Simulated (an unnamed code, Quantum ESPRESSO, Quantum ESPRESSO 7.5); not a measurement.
# The work function of Sr(100), 5 layers, one monolayer of Mg on top sites, level by level

Aim: the work function of each face of Sr(100), 5 layers, one monolayer of Mg on top sites, and how it moves with functional, pseudopotentials and boundary condition.

Method: plane-wave DFT, PBE, GBRV ultrasoft pseudopotentials (geometry and cross-check by the unnamed code with PAW datasets; geometry under PBE), in Quantum ESPRESSO 7.5.

### 1. The starting structure

The cell holds 6 atoms: 5 Sr and 1 Mg. Cell: a = 4.299 Å, b = 4.299 Å, c = 31.160 Å, α = 90.0°, β = 90.0°, γ = 90.0°. It derives from Sr. Vacuum lies along c.

### 2. Geometry from the unnamed code

The geometry comes first, from a plane-wave PAW code, so that the later runs on this slab share one structure.

Contents of input.yaml:

```yaml
crystal:
  lattice:
    - [4.2992092296, 0.0, 0.0]
    - [0.0, 4.2992092296, 0.0]
    - [0.0, 0.0, 31.16]
  atoms:
    - { symbol: Sr, position: [0.0, 0.0, 0.2663671374] }
    - { symbol: Sr, position: [0.5, 0.5, 0.363928113] }
    - { symbol: Sr, position: [0.0, 0.0, 0.4614890886] }
    - { symbol: Sr, position: [0.5, 0.5, 0.5590500642] }
    - { symbol: Sr, position: [0.0, 0.0, 0.6566110398] }
    - { symbol: Mg, position: [0.0, 0.0, 0.7644415918] }
kpoints:
  mp_grid: { grid: [6, 6, 1] }
hamiltonian:
  xc: pbe
scf:
  occupations: { method: fermi_dirac, width: 0.1 }
  convergence: { dr2_threshold: 1.0e-08 }
efield:
  axis: 3
  dipole_correction: true
  ramp_position: 0.97
  ramp_width: 0.04
relax:
  f_tol: 0.01
  constraints: [{ sites: [0, 1, 2] }]
output:
  write_potential: true
  write_density: true
  volumetric_format: npy
```

Command:

```sh
> dft run input.yaml --threads 4 --pin off --max-ram 8192MiB --backend cpu --events-out ev --progress --plain --runs-dir out
```

Numbers of over 12 decimals in the logs are rounded to 6 here.

Log:

```text
Engine: dft, aarch64-unknown-linux-gnu
Pseudopotentials: kind: paw
Pseudopotential: Sr, paw, valence charge 10, recommended cutoff 420 eV (normal), Sr.paw
Pseudopotential: Mg, paw, valence charge 10, recommended cutoff 420 eV (normal), Mg.paw
Functional definition: PBE
  parameter kappa = 0.804
  parameter beta = 0.066725
  exchange = pbe_x(kappa = kappa, mu = beta*pi^2/3)
  correlation = pbe_c(beta = beta)
Crystal: 6 atoms, lattice volume = 575.937 Å³
Basis set: ecut = 420 eV, 11209 PW (Γ), exchange–correlation on 60×60×432 points (8 copies of the dense FFT grid, shifted against one another)
Bands: 36, of which v1, the nominal top of the filled ones, is band 30 counted from 1 (29 counted from 0)
Symmetry: 8 space group operations
Space group: P4mm (ITA 99), of the structure as read, at distance tolerance 8.3e-5 Å
k-points: 10 of 36
Non-local potential: Sr, projectors of the file, l = 0: 3, l = 1: 2, l = 2: 2
Non-local potential: Mg, projectors of the file, l = 0: 3, l = 1: 2, l = 2: 1
PAW form: soft (Blöchl's): semilocal exchange-correlation on the pseudo side does not see the compensation charge
PAW one-centre angular grid: Sr, 110 points (default); XC on 64 Gauss nodes
PAW one-centre angular grid: Mg, 110 points (default); XC on 64 Gauss nodes
Initial density: superposition of atomic densities (neutral atoms: chi_scale 0, normalization atom), corrected by the library's trained network
Initial wavefunctions: pseudopotential atomic-orbital guess
Functional: x = pbe(κ = 0.804, μ = 0.219515), c = pbe(β = 0.066725)
SCF iter   1: F=—  HF=-19643.407863 eV  |F-HF|=—  |Δ(HF+E_count)|=         —  Δρ=3.81e-3  dr2=7.43e0  ethr=1.77e-3  p=-0.017 e·Å  D=-5.22e-3 V/Å  ΔV_dip=0.16 eV  dr2_dipole=1.22e0  V_vac-E_F(+/−)=2.45/2.29 eV  ⟨swp⟩=14.5  Hψ=5303  notcnv=0
efield: sawtooth ramp at fractional position 0.9700 (set: `efield.ramp_position`, or a place that a band, a saddle search or an elastic batch's reference lends), width 0.0400; the density the first Hamiltonian is built on has a dipole p = -0.017 e·Å; the dipole correction subtracts the counter field D = -5.22e-3 V/Å, which shifts the + side's vacuum level by +0.16 eV against the − side's; the planar-averaged density in the ramp window peaks in size at 7.9e-5 e/Å³
automatic band count: the SCF goes on with 42 bands, as 36 were too few: the levels above may hold too much charge
preconditioner: auto → LDOS  [metal: Δε(μ)=0.049 eV  Ē_g=2.444 eV  σ=0.100 eV  W_gap=0.12  n_scr=62 (ndim 8)  ℏωp=5.4 eV  f_vac=0.363  D(μ)=7.63/eV (n_scr^D=34)  β→1.0]
SCF iter   2: F=—  HF=-19643.202082 eV  |F-HF|=—  |Δ(HF+E_count)|=   2.06e-1  Δρ=1.29e-3  dr2=8.59e-2  ethr=1.77e-3  p=-0.038 e·Å  D=-1.20e-2 V/Å  ΔV_dip=0.38 eV  dr2_dipole=7.55e-2  V_vac-E_F(+/−)=2.96/2.58 eV  ⟨swp⟩=3.2  Hψ=563  notcnv=0
SCF iter   3: F=—  HF=-19643.199913 eV  |F-HF|=—  |Δ(HF+E_count)|=   2.17e-3  Δρ=6.47e-4  dr2=1.74e-2  ethr=1.43e-4  p=-0.052 e·Å  D=-1.65e-2 V/Å  ΔV_dip=0.51 eV  dr2_dipole=9.79e-5  V_vac-E_F(+/−)=3.03/2.52 eV  ⟨swp⟩=2.4  Hψ=655  notcnv=0
SCF iter   4: F=—  HF=-19643.199207 eV  |F-HF|=—  |Δ(HF+E_count)|=   7.05e-4  Δρ=2.10e-4  dr2=1.02e-3  ethr=2.90e-5  p=-0.055 e·Å  D=-1.73e-2 V/Å  ΔV_dip=0.54 eV  dr2_dipole=5.16e-4  V_vac-E_F(+/−)=3.08/2.54 eV  ⟨swp⟩=2.3  Hψ=630  notcnv=0
SCF iter   5: F=—  HF=-19643.199170 eV  |F-HF|=—  |Δ(HF+E_count)|=   3.77e-5  Δρ=5.88e-5  dr2=8.03e-5  ethr=1.70e-6  p=-0.057 e·Å  D=-1.78e-2 V/Å  ΔV_dip=0.55 eV  dr2_dipole=5.32e-5  V_vac-E_F(+/−)=3.09/2.54 eV  ⟨swp⟩=2.0  Hψ=607  notcnv=0
SCF iter   6: F=—  HF=-19643.199132 eV  |F-HF|=—  |Δ(HF+E_count)|=   3.81e-5  Δρ=2.67e-5  dr2=3.28e-5  ethr=1.34e-7  p=-0.056 e·Å  D=-1.76e-2 V/Å  ΔV_dip=0.55 eV  dr2_dipole=8.06e-6  V_vac-E_F(+/−)=3.09/2.54 eV  ⟨swp⟩=2.0  Hψ=664  notcnv=0
SCF iter   7: F=—  HF=-19643.199146 eV  |F-HF|=—  |Δ(HF+E_count)|=   1.43e-5  Δρ=5.02e-6  dr2=3.65e-6  ethr=5.46e-8  p=-0.056 e·Å  D=-1.77e-2 V/Å  ΔV_dip=0.55 eV  dr2_dipole=3.78e-6  V_vac-E_F(+/−)=3.09/2.54 eV  ⟨swp⟩=1.5  Hψ=433  notcnv=0
SCF iter   8: F=—  HF=-19643.199212 eV  |F-HF|=—  |Δ(HF+E_count)|=   6.61e-5  Δρ=1.94e-6  dr2=2.00e-7  ethr=6.08e-9  p=-0.056 e·Å  D=-1.76e-2 V/Å  ΔV_dip=0.55 eV  dr2_dipole=2.44e-8  V_vac-E_F(+/−)=3.09/2.54 eV  ⟨swp⟩=1.5  Hψ=464  notcnv=0
SCF iter   9: F=—  HF=-19643.199212 eV  |F-HF|=—  |Δ(HF+E_count)|=   9.23e-9  Δρ=6.32e-7  dr2=2.38e-8  ethr=3.33e-10  p=-0.056 e·Å  D=-1.76e-2 V/Å  ΔV_dip=0.55 eV  dr2_dipole=7.90e-9  V_vac-E_F(+/−)=3.09/2.54 eV  ⟨swp⟩=2.1  Hψ=578  notcnv=0
SCF iter  10: F=-19643.199212 eV  HF=-19643.199212 eV  |F-HF|=2.26e-10  |Δ(HF+E_count)|=  2.62e-10  Δρ=2.20e-7  dr2=4.26e-10  ethr=1.67e-11  p=-0.056 e·Å  D=-1.77e-2 V/Å  ΔV_dip=0.55 eV  dr2_dipole=6.23e-12  V_vac-E_F(+/−)=3.09/2.54 eV  ⟨swp⟩=9.5  Hψ=2923  notcnv=0
SCF 1 converged in 10 iterations: F = -19643.199212 eV  dr2 = 4.26e-10
  greatest PAW one-centre occupation: 1.000 electrons in one spin orbital (limit 2), on the Mg atom at site 5 (counted from 0), in its partial waves of l = 0
relax step   1: F+E_penalty+E_count = -19643.19921200 eV  Δ(F+E_penalty+E_count) = +0.000e0 eV  max|allowed force component| = 2.600e-1 eV/Å  Δτ_max = 0.0000 Å  (10 SCF iters, accepted)
Bands: 42, of which v1, the nominal top of the filled ones, is band 30 counted from 1 (29 counted from 0)
Initial density: handed on by an earlier stage of this run
Initial wavefunctions: those handed on with the density
iter 1 solved again at ethr=1.02e-5 eV; its pass at ethr=3.10e-3 eV (dr2=6.13e-3 eV) is discarded
SCF iter   1: F=—  HF=-19643.209588 eV  |F-HF|=—  |Δ(HF+E_count)|=         —  Δρ=1.97e-4  dr2=5.11e-3  ethr=1.02e-5  p=-0.056 e·Å  D=-1.77e-2 V/Å  ΔV_dip=0.55 eV  dr2_dipole=7.62e-4  V_vac-E_F(+/−)=3.09/2.54 eV  ⟨swp⟩=2.5  Hψ=1328  notcnv=0
efield: sawtooth ramp at fractional position 0.9700 (set: `efield.ramp_position`, or a place that a band, a saddle search or an elastic batch's reference lends), width 0.0400; the density the first Hamiltonian is built on has a dipole p = -0.056 e·Å; the dipole correction subtracts the counter field D = -1.77e-2 V/Å, which shifts the + side's vacuum level by +0.55 eV against the − side's; the planar-averaged density in the ramp window peaks in size at 2.9e-6 e/Å³
preconditioner: auto → LDOS  [metal: Δε(μ)=0.054 eV  Ē_g=2.428 eV  σ=0.100 eV  W_gap=0.13  n_scr=62 (ndim 8)  ℏωp=5.4 eV  f_vac=0.362  D(μ)=7.43/eV (n_scr^D=34)  β→1.0]
[...]
SCF iter   3: F=—  HF=-19643.223779 eV  |F-HF|=—  |Δ(HF+E_count)|=   1.98e-3  Δρ=1.08e-4  dr2=4.12e-3  ethr=8.90e-5  p=-0.058 e·Å  D=-1.81e-2 V/Å  ΔV_dip=0.56 eV  dr2_dipole=3.45e-3  V_vac-E_F(+/−)=3.11/2.54 eV  ⟨swp⟩=1.5  Hψ=427  notcnv=0
SCF iter   4: F=—  HF=-19643.223822 eV  |F-HF|=—  |Δ(HF+E_count)|=   4.26e-5  Δρ=6.57e-5  dr2=5.15e-4  ethr=6.87e-6  p=-0.059 e·Å  D=-1.86e-2 V/Å  ΔV_dip=0.58 eV  dr2_dipole=2.23e-4  V_vac-E_F(+/−)=3.12/2.54 eV  ⟨swp⟩=1.4  Hψ=425  notcnv=0
SCF iter   5: F=—  HF=-19643.223829 eV  |F-HF|=—  |Δ(HF+E_count)|=   6.69e-6  Δρ=1.85e-5  dr2=1.11e-4  ethr=8.59e-7  p=-0.059 e·Å  D=-1.86e-2 V/Å  ΔV_dip=0.58 eV  dr2_dipole=7.39e-5  V_vac-E_F(+/−)=3.12/2.54 eV  ⟨swp⟩=2.0  Hψ=471  notcnv=0
SCF iter   6: F=—  HF=-19643.223825 eV  |F-HF|=—  |Δ(HF+E_count)|=   3.45e-6  Δρ=1.02e-5  dr2=6.95e-6  ethr=1.84e-7  p=-0.059 e·Å  D=-1.86e-2 V/Å  ΔV_dip=0.58 eV  dr2_dipole=4.18e-6  V_vac-E_F(+/−)=3.12/2.54 eV  ⟨swp⟩=1.2  Hψ=424  notcnv=0
SCF iter   7: F=—  HF=-19643.223882 eV  |F-HF|=—  |Δ(HF+E_count)|=   5.68e-5  Δρ=2.08e-6  dr2=7.69e-7  ethr=1.16e-8  p=-0.059 e·Å  D=-1.86e-2 V/Å  ΔV_dip=0.58 eV  dr2_dipole=4.93e-7  V_vac-E_F(+/−)=3.12/2.54 eV  ⟨swp⟩=2.0  Hψ=689  notcnv=0
SCF iter   8: F=—  HF=-19643.223882 eV  |F-HF|=—  |Δ(HF+E_count)|=   1.15e-8  Δρ=6.54e-7  dr2=1.26e-7  ethr=1.28e-9  p=-0.059 e·Å  D=-1.86e-2 V/Å  ΔV_dip=0.58 eV  dr2_dipole=8.17e-8  V_vac-E_F(+/−)=3.12/2.54 eV  ⟨swp⟩=1.6  Hψ=431  notcnv=0
SCF iter   9: F=-19643.223882 eV  HF=-19643.223882 eV  |F-HF|=9.74e-9  |Δ(HF+E_count)|=   1.54e-9  Δρ=1.95e-7  dr2=5.96e-9  ethr=1.67e-11  p=-0.059 e·Å  D=-1.86e-2 V/Å  ΔV_dip=0.58 eV  dr2_dipole=4.07e-9  V_vac-E_F(+/−)=3.12/2.54 eV  ⟨swp⟩=9.7  Hψ=3233  notcnv=0
SCF 3 converged in 9 iterations: F = -19643.223882 eV  dr2 = 5.96e-9
relax step   3: F+E_penalty+E_count = -19643.22388198 eV  Δ(F+E_penalty+E_count) = -1.453e-2 eV  max|allowed force component| = 1.751e-2 eV/Å  Δτ_max = 0.1106 Å  (9 SCF iters, accepted)
SCF iter   1: F=—  HF=-19643.223907 eV  |F-HF|=—  |Δ(HF+E_count)|=         —  Δρ=1.19e-4  dr2=1.91e-3  ethr=4.75e-5  p=-0.059 e·Å  D=-1.86e-2 V/Å  ΔV_dip=0.58 eV  dr2_dipole=2.99e-4  V_vac-E_F(+/−)=3.12/2.54 eV  ⟨swp⟩=3.0  Hψ=840  notcnv=0
efield: sawtooth ramp at fractional position 0.9700 (set: `efield.ramp_position`, or a place that a band, a saddle search or an elastic batch's reference lends), width 0.0400; the density the first Hamiltonian is built on has a dipole p = -0.059 e·Å; the dipole correction subtracts the counter field D = -1.86e-2 V/Å, which shifts the + side's vacuum level by +0.58 eV against the − side's; the planar-averaged density in the ramp window peaks in size at 4.7e-6 e/Å³
preconditioner: auto → LDOS  [metal: Δε(μ)=0.054 eV  Ē_g=2.423 eV  σ=0.100 eV  W_gap=0.13  n_scr=62 (ndim 8)  ℏωp=5.4 eV  f_vac=0.358  D(μ)=7.44/eV (n_scr^D=34)  β→1.0]
SCF iter   2: F=—  HF=-19643.223973 eV  |F-HF|=—  |Δ(HF+E_count)|=   6.57e-5  Δρ=3.29e-5  dr2=1.72e-4  ethr=3.18e-6  p=-0.059 e·Å  D=-1.86e-2 V/Å  ΔV_dip=0.58 eV  dr2_dipole=7.53e-5  V_vac-E_F(+/−)=3.12/2.54 eV  ⟨swp⟩=2.0  Hψ=534  notcnv=0
SCF iter   3: F=—  HF=-19643.223981 eV  |F-HF|=—  |Δ(HF+E_count)|=   7.88e-6  Δρ=1.29e-5  dr2=5.42e-6  ethr=2.87e-7  p=-0.059 e·Å  D=-1.85e-2 V/Å  ΔV_dip=0.58 eV  dr2_dipole=1.87e-6  V_vac-E_F(+/−)=3.12/2.54 eV  ⟨swp⟩=1.7  Hψ=442  notcnv=0
SCF iter   4: F=—  HF=-19643.224006 eV  |F-HF|=—  |Δ(HF+E_count)|=   2.55e-5  Δρ=8.06e-6  dr2=5.85e-7  ethr=9.03e-9  p=-0.059 e·Å  D=-1.85e-2 V/Å  ΔV_dip=0.58 eV  dr2_dipole=5.25e-9  V_vac-E_F(+/−)=3.12/2.54 eV  ⟨swp⟩=2.6  Hψ=561  notcnv=0
SCF iter   5: F=—  HF=-19643.224006 eV  |F-HF|=—  |Δ(HF+E_count)|=   7.11e-8  Δρ=1.89e-6  dr2=2.03e-7  ethr=9.75e-10  p=-0.059 e·Å  D=-1.85e-2 V/Å  ΔV_dip=0.58 eV  dr2_dipole=1.01e-7  V_vac-E_F(+/−)=3.12/2.54 eV  ⟨swp⟩=2.1  Hψ=689  notcnv=0
SCF iter   6: F=-19643.224006 eV  HF=-19643.224006 eV  |F-HF|=2.80e-9  |Δ(HF+E_count)|=   3.47e-9  Δρ=5.70e-7  dr2=5.20e-9  ethr=1.67e-11  p=-0.059 e·Å  D=-1.85e-2 V/Å  ΔV_dip=0.58 eV  dr2_dipole=9.07e-11  V_vac-E_F(+/−)=3.12/2.54 eV  ⟨swp⟩=9.8  Hψ=3173  notcnv=0
SCF 4 converged in 6 iterations: F = -19643.224006 eV  dr2 = 5.20e-9
relax step   4: F+E_penalty+E_count = -19643.22400601 eV  Δ(F+E_penalty+E_count) = -1.240e-4 eV  max|allowed force component| = 3.170e-3 eV/Å  Δτ_max = 0.0195 Å  (6 SCF iters, accepted)
NSCF: frozen V_eff on 10 k-points
the search or the solves at the SCF's close seem to have found levels that the self-consistency loop had missed (the run counts 1). By its estimate they hold 3.46e-12 electrons. The energies and the density leave them out; if the run goes on with those levels, later outputs use occupations computed again with them
WARN: The output density's exchange-correlation potential varies sharply where the density is thin. Do not read a vacuum level from v_tot or v_xc, or from such a field of the output density. On a cell that repeats whose density bears no net charge and no dipole along the vacuum's axis use v_es (v_loc + v_h of the components); under efield.dipole_correction with no amplitude use v_es + v_field, which holds any externa [...]
SCF converged after 6 iterations
Free energy (F): -19643.224006 eV
Harris-Foulkes:  -19643.224006 eV  (|F-HF|=2.80e-9)
Internal energy: -19642.979355 eV  (E = F + TS)
E sigma→0 (E₀):  -19643.101680 eV
Entropy (-TS):   -0.244651 eV (-40.775 meV/atom)
Fermi energy:    1.370341 eV
Dipole field:    D = -0.018535 V/Å  (p = -0.058992 e·Å, saw-weighted, corrected)
Work function:   Φ+ = 3.1162 eV   Φ− = 2.5387 eV
Levels:          The Fermi level and band energies are counted from a zero that moves with the ramp; work functions are not
--- Per-component energies (eV) ---
  E_band       = -1277.623438
  E_kinetic    = 1276.920085
  E_local      = -21262.036734  (includes V_loc(G=0)·N_el)
  E_nonlocal   = 1111.456557
  E_hartree    = 9328.692333
  E_xc         = -880.613881
  E_vxc        = -827.630901  (∫ρ·V_xc dr)
  E_paw        = -13767.350294  (= ΣΔE_a)
  E_vpaw       = -234.487677  (= ΣTr[D̂ρ^β])
  E_aug_tail   = -0.000009  (compensation charges beyond the density's cutoff)
  E_efield     = 0.000547  (sawtooth field / dipole correction)
  E_vefield    = 0.769445  (∫n·V_field dr)
  E_ewald      = 4549.952040
  E_smearing   = -0.244651  (= −TS)
  E_closure    = -0.000000  (closes the sum)
  Σ components = -19643.224006   (vs F -19643.224006, Δ=0.00e0)
--- Forces (eV/Å), atoms counted from 1 ---
  atom   1  Sr    -0.00000000     0.00000000     0.07890789
  atom   2  Sr    -0.00000000     0.00000000    -0.05240040
  atom   3  Sr    -0.00000000     0.00000000    -0.02928449
  atom   4  Sr     0.00000000     0.00000000     0.00212178
  atom   5  Sr     0.00000000     0.00000000    -0.00250485
  atom   6  Mg     0.00000000     0.00000000     0.00317045
  max |Σ_I F_I| component: 1.04e-5 eV/Å
--- Band table (eV; the first three rows and the last of 10) ---
  k-point 0: bands = [... 26 lower, -1.4919, -0.8646, -0.0905, 0.5580, 1.7270, 1.8153, 1.8249, 2.0281, ... 8 higher]
  k-point 1: bands = [... 26 lower, -1.2468, -0.6233, 0.1471, 0.8061, 1.7735, 1.8648, 1.9436, 1.9970, ... 8 higher]
  k-point 2: bands = [... 26 lower, -0.5721, -0.0130, 0.6713, 1.2063, 1.4288, 1.5372, 1.8220, 1.9776, ... 8 higher]
  k-point 9: bands = [... 26 lower, 0.9632, 1.2380, 1.3019, 1.5032, 1.7731, 1.7731, 1.8496, 1.8496, ... 8 higher]
--- Relaxed structure (4 steps of the walk, 4 accepted, 0 SCFs on fresh bases) ---
  F+E_penalty+E_count = -19643.22400601 eV   max|allowed force component| = 3.170e-3 eV/Å
  atoms:
    - { symbol: Sr, position: [0.0, 0.0, 0.2663671374] }
    - { symbol: Sr, position: [0.5, 0.5, 0.363928113] }
    - { symbol: Sr, position: [0.0, 0.0, 0.4614890886] }
    - { symbol: Sr, position: [0.5, 0.5, 0.557797] }
    - { symbol: Sr, position: [0, 0.0, 0.654430] }
    - { symbol: Mg, position: [0, 0.0, 0.769028] }
```

Wall time 16 s (4 threads of Arm Neoverse V2, shared host); peak memory 0.9 GiB.

Step by step:

```
step  energy less that of the first step (eV)  largest force component (eV/Å)
   1                                   0.0000                          0.2600
   2                                  -0.0101                          0.1921
   3                                  -0.0247                          0.0175
   4                                  -0.0248                          0.0032
```

Forces are held to the 8 operations that the run works with; a distortion that breaks them can't arise in this run.

The atoms that moved most (Å):

```
atom     dx     dy      dz  length
 Mg6  0.000  0.000   0.143   0.143
 Sr5  0.000  0.000  -0.068   0.068
 Sr4  0.000  0.000  -0.039   0.039
```

Final coordinates:

```cif
data_structure
_symmetry_space_group_name_H-M 'P 1'
_symmetry_Int_Tables_number 1
_cell_length_a 4.2992
_cell_length_b 4.2992
_cell_length_c 31.1600
_cell_angle_alpha 90.000
_cell_angle_beta 90.000
_cell_angle_gamma 90.000
_cell_volume 575.94
loop_
_atom_site_label
_atom_site_type_symbol
_atom_site_fract_x
_atom_site_fract_y
_atom_site_fract_z
_atom_site_occupancy
Sr1 Sr 0.00000 0.00000 0.26637 1
Sr2 Sr 0.50000 0.50000 0.36393 1
Sr3 Sr 0.00000 0.00000 0.46149 1
Sr4 Sr 0.50000 0.50000 0.55780 1
Sr5 Sr 0.00000 0.00000 0.65443 1
Mg6 Mg 0.00000 0.00000 0.76903 1
```

The relaxation lowers the energy by 4 meV an atom. Held were the atoms numbered 1, 2 and 3; the forces quoted are those on the free ones.

This step gave:

| Quantity | Value |
| --- | --- |
| free energy | -19643.2240 eV |
| energy at zero smearing | -19643.1017 eV |
| smearing term TS | 0.2447 eV |
| Fermi energy | 1.370 eV |
| symmetry operations | 8 |
| work function of the upper face | 3.116 eV |
| work function of the lower face | 2.539 eV |
| dipole along the normal | -0.05899 e·Å |

(Part 1 of 5 ends here.)

[Logs are printed without paths, hosts, clocks, repeated set-up lines and the standing remarks that a program may print on its own settings, such as how far it seeks lower states.]

[Hosts, paths, dates, database ids (printed as entryN), source tags and the programs' standing remarks are cut or masked in the printed files.]

[Maps of the electrostatic potential energy from the unnamed code leave out the sawtooth potential of an applied field or a dipole correction, so their vacuum need not be flat; planar profiles and work functions include it.]
